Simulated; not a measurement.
All cells below were computed with r2SCAN (plane-wave PAW, no spin polarisation, atoms fixed as given).

**Question.** Which of them gave these results: no gap, pressure -4.8 GPa, largest force 0.65 eV/Å?
A.
LaSi2H2 (500 eV, 9×9×9 mesh on the cell that ran, as a rule the primitive one, fermi-dirac 0.0315 eV)
```cif
data_structure
_symmetry_space_group_name_H-M 'I4/mmm'
_symmetry_Int_Tables_number 139
_cell_length_a 4.0079
_cell_length_b 4.0079
_cell_length_c 9.4919
_cell_angle_alpha 90.000
_cell_angle_beta 90.000
_cell_angle_gamma 90.000
_cell_volume 152.47
loop_
_atom_site_label
_atom_site_type_symbol
_atom_site_symmetry_multiplicity
_atom_site_Wyckoff_symbol
_atom_site_fract_x
_atom_site_fract_y
_atom_site_fract_z
_atom_site_occupancy
H1 H 4 d 0.50000 0.00000 0.75000 1
La1 La 2 a 0.00000 0.00000 0.00000 1
Si1 Si 4 e 0.50000 0.50000 0.88000 1
```
B.
LuPb2 (500 eV, 3×5×3 mesh on the cell that ran, as a rule the primitive one, fermi-dirac 0.1059 eV)
```
CELL_PARAMETERS angstrom
0.00413 7.62064 0.00206
3.79981 0.00206 -0.00181
1.90414 1.90436 -6.71552
ATOMIC_POSITIONS crystal
Lu 0.99525 0.02233 0.98963
Lu 0.49586 0.00357 0.00119
Pb 0.16528 0.33872 0.33684
Pb 0.66551 0.32976 0.33717
Pb 0.32911 0.67175 0.66808
Pb 0.82505 0.67177 0.66218
```
C.
NaCuO3 (500 eV, 9×9×9 mesh on the cell that ran, as a rule the primitive one, gaussian 0.1072 eV)
```
Na Cu O
1.0
     3.84302    0.00000    0.00000
     0.00000    3.84302    0.00000
     0.00000    0.00000    3.84302
Na Cu O
1 1 3
Cartesian
  0.0000 0.0000 0.0000
  1.9215 1.9215 1.9215
  1.9215 1.9215 0.0000
  0.0000 1.9215 1.9215
  1.9215 0.0000 1.9215
```

**Answer.** B. The others gave LaSi2H2: no gap, 2.1 GPa; NaCuO3: no gap, -9.4 GPa.

Origins: LaSi2H2, a known structure type with other elements, at an estimated volume; LuPb2, a strained cell with displaced atoms; NaCuO3, a known structure type with other elements, at an estimated volume. Caveats for one or more cells: the k mesh is coarse if the cell is a metal; many states at the Fermi level without spin polarisation, so a magnetic state may lie lower.

Time and hardware: 3 timed runs behind this (inputs of 5 to 6 atoms) needed 40 s to 2 min of wall time each, on 1 to 2 threads of Intel Xeon Platinum 8488C (Sapphire Rapids), where recorded. Some hosts were shared, and the program was a development build.
